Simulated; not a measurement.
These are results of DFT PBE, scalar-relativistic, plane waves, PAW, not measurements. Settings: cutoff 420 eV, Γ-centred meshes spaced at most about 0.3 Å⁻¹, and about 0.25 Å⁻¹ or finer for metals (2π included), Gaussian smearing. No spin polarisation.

Temperature and zero-point effects are left out.

Compare these two cells of SnC₄, each relaxed at this level.

1.

```
Sn C
1.0
     4.91743    0.00000    0.00000
    -2.45871    4.25862    0.00000
     0.00000    0.00000    9.10743
Sn C
2 8
Direct
  0.33333 0.66667 0.53959
  0.66667 0.33333 0.46041
  0.33333 0.66667 0.99980
  0.16663 0.33327 0.99994
  0.66673 0.83337 0.99994
  0.16663 0.83337 0.99994
  0.66667 0.33333 0.00020
  0.83337 0.16663 0.00006
  0.83337 0.66673 0.00006
  0.33327 0.16663 0.00006
```

2.

```
Sn C
1.0
     4.28350    0.00000    0.00000
    -2.14175    3.70962    0.00000
     0.00000    0.00000   15.89314
Sn C
3 12
Direct
  0.00000 0.00000 0.50000
  0.66667 0.33333 0.60010
  0.33333 0.66667 0.39990
  0.00000 0.33334 0.14114
  0.33334 0.33334 0.14114
  0.33334 0.00000 0.14114
  0.66666 0.00000 0.14114
  0.66666 0.66666 0.14114
  0.00000 0.66666 0.14114
  0.33334 0.33334 0.85886
  0.33334 0.00000 0.85886
  0.00000 0.33334 0.85886
  0.66666 0.00000 0.85886
  0.66666 0.66666 0.85886
  0.00000 0.66666 0.85886
```

Task: Which would you expect to be lower, and how large is the difference?

Result: Cell 2 is lower, by 20 meV/atom. Cell 1 has space group P-3m1 (No. 164), 19.1 Å³/atom and no gap on its mesh; cell 2 has space group P-3m1 (No. 164), 16.8 Å³/atom and no gap. Counting C atoms around Sn (those within 1.25 times the shortest such distance or 1.15 times the sum of covalent radii, 1.27 where that leaves under three; a plus sign parts nearer from farther groups; the shortest distance is added where it exceeds 1.18 times the sum of covalent radii; a slash parts the counts of unlike sites), cell 1 has Sn 4+13 from 4.2 Å and cell 2 has Sn 6+6 from 4.4 Å/48 from 5.9 Å. Cell 1 and cell 2 both hold C–C nets. Even the lower one lies +0.08 eV/atom against the reference forms of the elements (uncorrected), so neither is stable at this level. In cell 1, around Sn lie 3 Sn at 2.93 Å; around C on a site of symmetry 3m lie 3 C at 1.42 Å; around C on a site of symmetry m lie 3 C at 1.42 Å. In cell 2, Sn on a site of symmetry -3m has 6 Sn at 2.94 Å; around Sn on a site of symmetry 3m lie 3 Sn at 2.94 Å; C is surrounded by 3 C at 1.43 Å. Both come from invented guesses.

For metals, differences of a few meV/atom aren't resolved. No dispersion correction is applied, so the spacing and binding between layers, chains or molecules are poorly described (P-3m1 at 19.1 Å³/atom, P-3m1 at 16.8 Å³/atom), and this can change margins and order among such cells. Cells relaxed within their symmetry can be saddle points.
